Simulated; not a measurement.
Input

```yaml
crystal:
  lattice:
    - [0.0, 2.2060580584, 2.2060580584]
    - [2.2060580584, 0.0, 2.2060580584]
    - [2.2060580584, 2.2060580584, 0.0]
  atoms:
    - { symbol: Zr, position: [0.0, 0.0, 0.0] }
hamiltonian:
  xc: r2scan
  pseudopotentials:
    kind: paw
    paw:
      Zr: "pseudopotentials/Zr.paw"
basis:
  ecutwfc: 500
  fft_grid_basis: typed
kpoints:
  mp_grid: { grid: [13, 13, 13], shift: [0, 0, 0] }
magnetization:
  spin_polarized: false
scf:
  occupations: { method: fermi_dirac, width: 0.1 }
  lower_state_search: "off"
output:
  stress: true
```

Output

```
Engine: dft, x86_64-unknown-linux-gnu
Pseudopotentials: kind: paw
Pseudopotential: Zr, paw, valence charge 12, recommended cutoff 500 eV (meta_gga) 
Functional definition: r2SCAN
  parameter k0 = 0.174
  parameter k1 = 0.065
  parameter a1 = 4.9479
  exchange = r2scan_x(k0 = k0, k1 = k1, a1 = a1)
  correlation = r2scan_c
Crystal: 1 atoms, lattice volume = 21.472 Å³
Basis set: ecut = 500 eV, 537 PW (Γ), exchange–correlation on 96×96×96 points (64 copies of the dense FFT grid, shifted against one another)
Bands: 10, of which v1, the nominal top of the filled ones, is band 6 counted from 1 (5 counted from 0)
Symmetry: 48 space group operations
Space group: Fm-3m (ITA 225), of the structure as read, at distance tolerance 2.8e-5 Å
k-points: 84 of 2197
Non-local potential: Zr, projectors of the file, l = 0: 3, l = 1: 2, l = 2: 2, l = 3: 2
PAW form: soft (Blöchl's): semilocal exchange-correlation on the pseudo side does not see the compensation charge
PAW frozen core: Zr, regenerated for the run's functional (the file was generated under x = pbe(κ = 0.804, μ = 0.2195149727645171), c = pbe(β = 0.06672455060314922))
PAW one-centre angular grid: Zr, 590 points (default); XC on 160 Gauss nodes
Initial density: superposition of atomic densities (neutral atoms: chi_scale 0, normalization atom), corrected by the library's trained network
Initial wavefunctions: pseudopotential atomic-orbital guess
Functional: x = r2scan, c = r2scan; τ floored in thin density (d = 2e-4 eV/Å³)
SCF iter   1: F=-4194.936666 eV  HF=-4194.902913 eV  |F-HF|=3.38e-2  |Δ(HF+E_count)|=         —  Δρ=6.90e-3  dr2=7.73e-3  dr2_τ=6.47e-3  ethr=1.77e-3  ⟨swp⟩=5.0  Hψ=4793  notcnv=0
SCF iter   2: F=-4194.940027 eV  HF=-4194.940114 eV  |F-HF|=8.72e-5  |Δ(HF+E_count)|=   3.72e-2  Δρ=4.37e-3  dr2=3.21e-3  dr2_τ=1.78e-4  ethr=6.44e-5  ⟨swp⟩=2.7  Hψ=2324  notcnv=0
SCF iter   3: F=-4194.940640 eV  HF=-4194.940552 eV  |F-HF|=8.80e-5  |Δ(HF+E_count)|=   4.38e-4  Δρ=3.34e-4  dr2=9.96e-6  dr2_τ=1.59e-5  ethr=2.68e-5  ⟨swp⟩=2.4  Hψ=1245  notcnv=0
SCF iter   4: F=-4194.940646 eV  HF=-4194.940643 eV  |F-HF|=3.04e-6  |Δ(HF+E_count)|=   9.08e-5  Δρ=1.05e-4  dr2=1.09e-6  dr2_τ=8.99e-8  ethr=8.30e-8  ⟨swp⟩=2.0  Hψ=1382  notcnv=0
iter 5 did not close the SCF: its close was put off for the readings that it lacked (scf_convergence_deferred on its scf_iter line)
SCF iter   5: F=-4194.940647 eV  HF=-4194.940647 eV  |F-HF|=4.82e-8  |Δ(HF+E_count)|=   3.28e-6  Δρ=1.05e-5  dr2=1.04e-8  dr2_τ=2.79e-9  ethr=9.05e-9  ⟨swp⟩=2.0  Hψ=1348  notcnv=0
SCF iter   6: F=-4194.940647 eV  HF=-4194.940647 eV  |F-HF|=5.85e-10  |Δ(HF+E_count)|=   5.34e-8  Δρ=2.72e-6  dr2=1.22e-9  dr2_τ=1.92e-10  ethr=8.63e-11  ⟨swp⟩=2.0  Hψ=3048  notcnv=0
SCF 1 converged in 6 iterations: F = -4194.940647 eV  dr2 = 1.22e-9
SCF converged after 6 iterations
Free energy (F): -4194.940647 eV
Harris-Foulkes:  -4194.940647 eV  (|F-HF|=5.85e-10)
Internal energy: -4194.896775 eV  (E = F + TS)
E sigma→0 (E₀):  -4194.918711 eV
Entropy (-TS):   -0.043871 eV (-43.871 meV/atom)
Fermi energy:    15.281902 eV
--- Per-component energies (eV) ---
  E_band       = -88.775906
  E_kinetic    = 334.397730
  E_local      = -586.799752  (includes V_loc(G=0)·N_el)
  E_nonlocal   = 80.489086
  E_hartree    = 181.826401
  E_xc         = -155.989839
  E_vxc        = -211.686209  (∫ρ·V_xc dr)
  E_paw        = -2971.288749  (= ΣΔE_a)
  E_vpaw       = -81.390923  (= ΣTr[D̂ρ^β])
  E_aug_tail   = 0.000012  (compensation charges beyond the density's cutoff)
  E_vtau       = 12.560709  (kinetic-family band-sum trace: ∫τ·v_τ [+ j·A + Jᵃ·Aᵃ] dr)
  E_ewald      = -1077.366924
  E_core_change = -0.164742  (= ΣΔE_core)
  E_smearing   = -0.043871  (= −TS)
  E_closure    = 0.000000  (closes the sum)
  Σ components = -4194.940647   (vs F -4194.940647, Δ=0.00e0)
--- Stress (GPa, compression-positive) ---
        8.669658       0.000000      -0.000000
        0.000000       8.669658       0.000000
       -0.000000      -0.000000       8.669658
  P = ⅓ Tr σ = 8.6697 GPa (86.697 kbar)
```

Command:

```sh
dft run input.yaml --threads 1 --pin off --max-ram 3584MiB --backend cpu --events-out ev --progress --plain --runs-dir out
```

On 1 thread of Intel(R) Xeon(R) Platinum 8259CL CPU @ 2.50GHz (Skylake/Cascade Lake) (shared host) this took about 4.7 s of wall time and 4.7 s of CPU time.
